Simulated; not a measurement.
PdAu:

```
CELL_PARAMETERS angstrom
0.00000 2.68140 2.68140
2.68140 0.00000 2.68140
2.68140 2.68140 0.00000
ATOMIC_POSITIONS crystal
Pd 0.00000 0.00000 0.00000
Au 0.50000 0.50000 0.50000
```

The cell was built by a generator and needn't be a form met in nature.

| Item | Value |
| --- | --- |
| Program | unnamed code |
| Task | relaxation of cell and atoms |
| Functional | HSEsol |
| Potentials or basis | built-in PAW |
| Cutoff | 420 eV (not typed: the program's choice for these potentials) |
| k mesh | 5 × 5 × 5 |
| Occupations | fermi-dirac, width 0.05 eV |
| Spin | no spin polarisation |

At the start: volume 19.28 Å³/atom.

**Question.** Where does the relaxation end?

**Answer.** It ends after 5 steps and the volume is 18.20 Å³/atom (-5.6 %); space group Fm-3m (No. 225, to 0.05 Å).

Step by step:
| step | energy change (eV) | largest force (eV/Å) | volume (Å³) |
| --- | --- | --- | --- |
| 1 | 0.0000 | 0.0000 | 38.56 |
| 2 | -0.0147 | 0.0000 | 34.74 |
| 3 | -0.0485 | 0.0000 | 36.67 |
| 4 | -0.0496 | 0.0000 | 36.41 |
| 5 | -0.0472 | 0.0000 | 36.41 |

Final structure:
```yaml
crystal:
  lattice:
    - [0.00000, 2.63058, 2.63058]
    - [2.63058, 0.00000, 2.63058]
    - [2.63058, 2.63058, 0.00000]
  atoms:
    - { symbol: Pd, position: [0.00000, 0.00000, 0.00000] }
    - { symbol: Au, position: [0.50000, 0.50000, 0.50000] }
```

Caveat: the k mesh is coarse (spacing up to 0.41 Å⁻¹), so the values aren't converged, least of all with exact exchange; the plane-wave basis is chosen anew once the cell has moved, so the energies of steps on either side of that aren't comparable; the PAW data sets come from PBE, with cores solved anew for the run's functional, which leaves a small shift of forces and pressure.

The HSEsol cell relaxation behind this (2 atoms in its input) took 68 s of wall time on one NVIDIA H100 GPU, with 2 threads of AMD EPYC 7R13 (Zen 3). The host was shared, so the time is rough. The program was a development build.
